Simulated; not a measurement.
## Two states of V

```
CELL_PARAMETERS angstrom
1.95731 3.91462 1.95731
1.95731 0.00000 1.95731
-1.95731 0.00000 1.95731
ATOMIC_POSITIONS crystal
V 0.00000 0.00000 0.00000
V 0.50000 0.00000 0.50000
```

Method: r2SCAN; PAW, plane waves to 500 eV, 8×8×8 Γ-centred mesh, cold occupations (width 0.0361 eV), atoms fixed.

State A: V1 up, V2 down (collinear spin). State B: no moments (no spin polarisation).

**Question.** Compare the two self-consistent states.

**Answer.** State A is lower by 20.7 meV an atom at zero smearing.

```json
{"state": "A", "free energy (meV/atom)": "0.0", "largest moment in a small sphere (μB)": "0.98", "net moment (μB/cell)": "0.00", "gap on mesh (eV)": "metal", "pressure (GPa)": "-9.7", "largest force (eV/Å)": "0.00"}
{"state": "B", "free energy (meV/atom)": "20.6", "largest moment in a small sphere (μB)": "0.00", "net moment (μB/cell)": "0.00", "gap on mesh (eV)": "metal", "pressure (GPa)": "-13.9", "largest force (eV/Å)": "0.00"}
```

Origin: a known structure type with other elements, at an estimated volume, so it need not be a known compound. Caveats: the k mesh is coarse if the cell is a metal.

Timing: of two timed runs behind this (inputs of 2 atoms), the shorter needed 18 s of wall time and the longer 4.7 min, on one thread (processor not recorded). The program was a development build.
